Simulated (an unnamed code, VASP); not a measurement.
# B31N31O (V_B-O_N) in two plane-wave programs, part 2 of 2

One calculation is typed for both programs; each brings its own data sets. How far apart do they land? The cell is taken from a series of runs on this material, whose earlier steps may have relaxed, scaled, displaced or heated it; both programs get it as it stands.

VASP 6.6.1 and the unnamed code.

So far: Set-up; the unnamed code: single point, PBE0.

**3. VASP: single point, PBE0**

Level of this step: PBE0, spin-polarised from a ferromagnetic start; plane waves and PAW (B, N, O) (VASP).

The same cell, functional, mesh and smearing now go to VASP, with its own data sets.

Lines of VASP's logs that name or quote its potential files are left out.

The run reads the wave functions of an earlier VASP run, which isn't shown here.

File INCAR:

```
SYSTEM = B31N31O
PREC = Accurate
ENCUT = 520
EDIFF = 1E-06
NELM = 100
ISMEAR = -1
SIGMA = 0.01
LREAL = Auto
ALGO = Normal
LHFCALC = .TRUE.
AEXX = 0.25
GGA = PE
LASPH = .TRUE.
NBANDS = 171
ISPIN = 2
MAGMOM = -0 -0 -0 -0 0 -0 -0 -0 0 -0 -0 -0 -0 -0 -0.01 -0.01 0 -0 -0 -0 -0 -0.01 -0 -0.01 -0 -0.01 -0.01 -0 -0.01 -0.01 -0.01 0 0 0 0 0 0 0 0 0 0 0 0.04 0.04 0.35 0.02 0 0 0 0 0.04 0.35 0.04 0.02 0.35 0.04 0.04 0.02 0 0 0 0 0
PRECFOCK = Fast
LORBIT = 11
LWAVE = .FALSE.
LCHARG = .FALSE.
ISIF = 2
NUPDOWN = 2
```

File POSCAR:

```
B31N31O
1.0
    7.2493347136      0.0000000000      0.0000000000
    0.0000000000      0.0000000000     -7.2493347136
    0.0000000000      7.2493347136      0.0000000000
B N O
31 31 1
Direct
    0.0004187013      0.0000045215      0.9989835462
    0.9994813175      0.2498511982      0.2488358203
    0.2502688408      0.9990624961      0.2488359180
    0.2502674423      0.2498561176      0.9980450386
    0.0005853069      0.0001744261      0.4986044599
    0.0010002614      0.2501381718      0.7490986947
    0.2505454070      0.0005842273      0.7490949755
    0.2481995842      0.2477915003      0.4970234637
    0.0005916740      0.4996169557      0.9991528710
    0.0010066463      0.7501143521      0.2491167646
    0.2482051647      0.4980457246      0.2467690647
    0.2505438678      0.7501180550      0.9995595686
    0.0006711233      0.5002910720      0.4992717955
    0.0007287771      0.7502875881      0.7492709275
    0.2531620567      0.4994196729      0.7474440966
    0.2531672791      0.7484590774      0.4983942350
    0.5000252024      0.0001715385      0.9991498536
    0.4984694630      0.2477768758      0.2467610167
    0.7505300183      0.0005882466      0.2491119057
    0.7505355623      0.2501282078      0.9995649634
    0.5007073107      0.0002522698      0.4992709887
    0.4998206901      0.2527280190      0.7474639532
    0.7506928454      0.0003100222      0.7492699570
    0.7488826761      0.2527400622      0.4983837056
    0.5007097214      0.5002931215      0.9992286134
    0.4998051129      0.7484931963      0.2516967415
    0.7489014666      0.4993850406      0.2517035736
    0.7506979141      0.7502868595      0.9992843175
    0.5009963909      0.7504936822      0.7494718290
    0.7509198366      0.5006006920      0.7494889090
    0.7509346300      0.7505166725      0.4995959201
    0.1244122786      0.1239973650      0.3738682296
    0.1244118254      0.3748843316      0.1229752845
    0.3752978253      0.1239926148      0.1229751799
    0.1257785057      0.1253655972      0.8739379936
    0.1274913671      0.3752758241      0.6220364237
    0.3756895787      0.1270748508      0.6220399892
    0.3757428786      0.3753299504      0.8739046523
    0.1274954339      0.6230555955      0.3742582151
    0.1257764726      0.8749558620      0.1243414203
    0.3756866073      0.6230613798      0.1260516690
    0.3757443919      0.8749242803      0.3743073923
    0.1253685109      0.6258111287      0.8749284967
    0.1253738452      0.8759465580      0.6247959660
    0.3671459761      0.6369035814      0.6358897621
    0.3758335784      0.8768906961      0.8758644831
    0.6234734530      0.1270758856      0.3742568171
    0.6234760519      0.3752705360      0.1260538457
    0.8753736221      0.1253619327      0.1243413243
    0.8753378538      0.3753291170      0.3743123309
    0.6262173606      0.1249524932      0.8749286950
    0.6373410774      0.3667045629      0.6359267572
    0.8763555834      0.1249634956      0.6248014567
    0.8773064306      0.3754259652      0.8758706959
    0.6373781196      0.6369667169      0.3656518022
    0.6262188799      0.8759457948      0.1239340461
    0.8763569874      0.6258134698      0.1239426206
    0.8773041641      0.8768891739      0.3744077576
    0.6259132863      0.6255005923      0.8749049319
    0.6259148313      0.8759213949      0.6244841305
    0.8763387979      0.6255034848      0.6244883457
    0.8758805917      0.8754709093      0.8744522439
    0.3616519966      0.3612296480      0.3601907793
```

File KPOINTS:

```
Automatic mesh
0
Gamma
1 1 1
0 0 0
```

The projector-augmented-wave data sets are B, N and O (PBE family, release 64).

Command:

```console
$ export OMP_NUM_THREADS=3
$ mpirun -np 1 vasp_gam
```

Numbers of over 12 decimals in the logs are rounded to 6 here.

Log:

```text
[banner, memory and clock lines left out]
running    1 mpi-ranks, on    1 nodes
[...]
Offloading initialized ...    1 GPUs detected
[...]
LDA part: xc-table for (Slater+PW92), standard interpolation
 found WAVECAR, reading the header
 POSCAR, INCAR and KPOINTS ok, starting setup
[...]
reading WAVECAR
 the WAVECAR file was read successfully
 initial charge from wavefunction
 entering main loop
       N       E                     dE             d eps       ncg     rms          rms(c)
DAV:   1    -0.665730257200E+03   -0.66573E+03   -0.75448E+00   728   0.847E+00    0.260E+00
DAV:   2    -0.665803278761E+03   -0.73022E-01   -0.24811E-01   808   0.117E+00    0.171E+00
DAV:   3    -0.665789382955E+03    0.13896E-01   -0.37550E-02   792   0.527E-01    0.954E-01
DAV:   4    -0.665785468066E+03    0.39149E-02   -0.10776E-02   808   0.274E-01    0.560E-01
[...]
DAV:   9    -0.665783414046E+03    0.13216E-04   -0.11757E-05   789   0.110E-02    0.294E-02
DAV:  10    -0.665783410686E+03    0.33604E-05   -0.30088E-06   592   0.532E-03    0.170E-02
DAV:  11    -0.665783409871E+03    0.81460E-06   -0.85377E-07   493   0.279E-03
   1 F= -.66578341E+03 E0= -.66578341E+03  d E =-.101289E-13  mag=     2.0000
```

OUTCAR, selected parts (step 3):

```text
  FREE ENERGIE OF THE ION-ELECTRON SYSTEM (eV)
  ---------------------------------------------------
  free  energy   TOTEN  =      -665.7834098713 eV

  energy  without entropy=     -665.7834098713  energy(sigma->0) =     -665.78340987

 magnetization (x)
# of ion       s       p       d       tot
------------------------------------------
    1       -0.000  -0.000   0.000  -0.001
    2       -0.000  -0.001   0.000  -0.001
    3       -0.000  -0.001   0.000  -0.001
    4       -0.000  -0.001   0.000  -0.001
    5       -0.001   0.007   0.000   0.006
    6       -0.001  -0.002   0.000  -0.002
    7       -0.001  -0.002   0.000  -0.002
    8       -0.000  -0.000   0.000  -0.000
    9       -0.001   0.007   0.000   0.006
   10       -0.001  -0.002   0.000  -0.002
   11       -0.000  -0.000   0.000  -0.000
   12       -0.001  -0.002   0.000  -0.002
   13       -0.000  -0.001   0.000  -0.001
[...]
--------------------------------------------------
tot          0.050   1.491   0.000   1.541

[... 1 further part left out ...]
```

The run ends at a pressure of -7.28 GPa, with forces up to 0.23 eV/Å.

**4. Side by side**

Known differences besides the potentials themselves: exact exchange at q = 0 is treated differently, which shows on coarse meshes; VASP keeps PBE cores, the unnamed code makes them for the functional; the cutoff is 420 eV in the unnamed code and 520 eV in VASP (PREC = Accurate, projectors in real space); VASP takes a coarser grid for exact exchange (PRECFOCK = Fast); site moments are counted in spheres of each program's own size. Total energies have different zeros and are not compared.

Both answers:

| quantity | unnamed code | VASP | difference |
| --- | --- | --- | --- |
| total moment, fixed by the input (μB) | 2.00 | 2.00 | 0.00 |
| moment on N52 (μB) | 0.35 | 0.42 | -0.08 |
| moment on N55 (μB) | 0.35 | 0.42 | -0.08 |
| moment on N45 (μB) | 0.34 | 0.42 | -0.08 |

Forces on 10 of the 63 atoms, those with the largest forces and the largest differences (eV/Å; atoms numbered as in POSCAR):

| atom | unnamed code x, y, z | VASP x, y, z |
| --- | --- | --- |
| B8 | 0.009, 0.123, -0.007 | 0.006, 0.163, -0.003 |
| B11 | 0.007, 0.006, -0.122 | 0.004, 0.004, -0.161 |
| B18 | 0.120, 0.007, -0.008 | 0.158, 0.006, -0.006 |
| B22 | 0.197, -0.022, -0.070 | 0.193, -0.032, -0.077 |
| B24 | -0.021, 0.200, -0.069 | -0.033, 0.196, -0.077 |
| B26 | 0.201, 0.070, 0.023 | 0.197, 0.079, 0.036 |
| B27 | -0.023, 0.070, -0.202 | -0.035, 0.079, -0.199 |
| N45 | -0.223, 0.016, -0.018 | -0.228, 0.015, -0.015 |
| N52 | 0.016, 0.013, 0.222 | 0.013, 0.012, 0.227 |
| N55 | 0.013, -0.219, -0.012 | 0.009, -0.223, -0.009 |

The forces differ by 6.6 meV/Å r.m.s., which is 10.0 % of the r.m.s. force of 0.066 eV/Å (both taken over all components).

**5. What came out**

```json
{
 "r.m.s. force difference (single point, PBE0)": "6.6 meV/Å"
}
```

The r.m.s. force difference is 6.6 meV/Å (single point, PBE0), within the 12 meV/Å picked in this series as the mark of a large difference. How closely two codes agree says nothing of how well the functional describes the real material.

[Lines on the potential files, build, host, timing and source positions are cut from VASP's logs without a mark.]

[Logs are printed without paths, hosts, clocks, repeated set-up lines and the standing remarks that a program may print on its own settings, such as how far it seeks lower states.]

[Hosts, paths, dates, database ids (printed as entryN), source tags and the programs' standing remarks are cut or masked in the printed files.]

[VASP runs that did not converge can be left out without a line of their own.]
